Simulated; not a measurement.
Is this ZnCd₃S₄ structure a true minimum?

It was reached by relaxing an invented guess, and it needn't be the stable form of this composition.

The calculation used an electronic-structure code, DFT PBE, scalar-relativistic, plane waves, PAW. Plane waves to 420 eV, a k mesh through Γ of 12×12×2 on the computed 8-atom cell and Gaussian smearing (0.02 eV); no spin polarisation.

The cell below (8 atoms, space group P3m1 (No. 156)) is relaxed within its symmetry.

```cif
data_structure
_symmetry_space_group_name_H-M 'P 1'
_symmetry_Int_Tables_number 1
_cell_length_a 4.1000
_cell_length_b 4.1000
_cell_length_c 13.4840
_cell_angle_alpha 90.000
_cell_angle_beta 90.000
_cell_angle_gamma 120.000
_cell_volume 196.30
loop_
_atom_site_label
_atom_site_type_symbol
_atom_site_fract_x
_atom_site_fract_y
_atom_site_fract_z
_atom_site_occupancy
Zn1 Zn 0.33333 0.66667 0.50240 1
Cd1 Cd 0.33333 0.66667 0.00345 1
Cd2 Cd 0.66667 0.33333 0.26199 1
Cd3 Cd 0.66667 0.33333 0.74513 1
S1 S 0.33333 0.66667 0.19298 1
S2 S 0.33333 0.66667 0.67710 1
S3 S 0.66667 0.33333 0.45225 1
S4 S 0.66667 0.33333 0.93470 1
```

For the test it was strained at random (σ = 1.5 % a component), the atoms were moved at random (σ = 0.10 Å), and all was relaxed again on a coarse 6×6×1 mesh (in the run’s order of axes) with 0.10 eV smearing, with no symmetry imposed.

Q: What happens?

A: It returns, within 1 meV/atom of the unmoved cell on that mesh and with the same symmetry when read at 0.1 Å. So it is stable against the distortions that fit this cell and that this random move excites. Modes that don't fit the cell aren't tested.

Wall times with 8 atoms in the input, where recorded: PBE single point, 1.9 s; PBE cell relaxation (2 runs), 22 to 34 s each. They ran on 4 threads of Arm Neoverse V2. Launch command: `dft run input.yaml --threads 4 --pin off --max-ram 8192MiB --backend cpu --events-out ev --progress --plain --runs-dir out`. Each time covers all that its run computed. The hosts were shared, so the times are rough. The program was a development build.
